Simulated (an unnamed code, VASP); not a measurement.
## Two plane-wave programs on MoS2

```
Mo S
1.0
     3.15404    0.00000    0.00000
    -1.57702    2.73148    0.00000
     0.00000    0.00000   23.76983
Mo S
1 2
Direct
  0.00000 0.00000 0.25526
  0.33333 0.66667 0.32120
  0.33333 0.66667 0.18932
```

Alike in both runs: task single point; functional PBE; dispersion D3(BJ); k mesh 9 × 9 × 1; occupations gaussian, width 0.05 eV; no spin polarisation.

|  | VASP | unnamed code |
| --- | --- | --- |
| version | VASP 6.6.1 | unnamed code |
| potentials or method | VASP PAW PBE potentials, release 64 (Mo_sv, S) | scalar-relativistic, plane waves, PAW |
| plane-wave cutoff (eV) | 520 | 420 |
| valence electrons in the cell | 26 | 26 |

The unnamed code gave:

- gap on the k mesh at the Fermi level (eV): 1.78
- least direct gap on the mesh (eV): 1.78
- rms of the force components (eV/Å): 0.000

Q: Which values does VASP return?

A: gap on the k mesh at the Fermi level (eV): 1.78; least direct gap on the mesh (eV): 1.78; rms of the force components (eV/Å): 0.006.

Atom by atom the forces differ by 0.006 eV/Å (rms over components). The functional is the same, so the differences come from potentials, cutoffs and numerics.
